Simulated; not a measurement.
# LuSi2Ni2: what a change of scf.occupations.method does

Level of theory: r2SCAN, collinear spin, scalar-relativistic; plane waves to 500 eV (PAW set soft_2), k-mesh 12×12×12. These are the settings of the reference run.

Cell:

```yaml
crystal:
  lattice:
    - [-1.94160, 1.94160, 4.72616]
    - [1.94160, -1.94160, 4.72616]
    - [1.94160, 1.94160, -4.72616]
  atoms:
    - { symbol: Lu, position: [0.00000, 0.00000, 0.00000] }
    - { symbol: Ni, position: [0.75000, 0.25000, 0.50000] }
    - { symbol: Ni, position: [0.25000, 0.75000, 0.50000] }
    - { symbol: Si, position: [0.37477, 0.37477, 0.00000] }
    - { symbol: Si, position: [0.62523, 0.62523, 0.00000] }
```

The reference run of this cell is solved again as a single point with these keys changed:

| key | reference run | changed run |
| --- | --- | --- |
| scf.occupations.method | gaussian | cold |

Does this change matter?



```
                                    quantity  reference run  changed run
energy, changed less reference (meV an atom)              0          0.0
                              pressure (GPa)            0.0          0.0
                        largest force (eV/Å)           0.00         0.00
                        gap on the mesh (eV)           0.00         0.00
```

The results hardly move, so this setting matters little here. It took 27 iterations.

Caveats: the reference run: net starting moment lost; a single point, atoms not relaxed again.

Of two timed runs behind this (inputs of 5 atoms), the shorter took 24 s of wall time and the longer 92 s, on 8 threads of AMD EPYC 9B45 (Zen 5). For example: r2SCAN cell relaxation, 92 s. Launch command: `dft run input.yaml --threads 8 --pin off --max-ram 14336MiB --backend cpu --events-out ev --progress --plain --runs-dir out`. The hosts were shared, so the times are rough. The program was a development build.
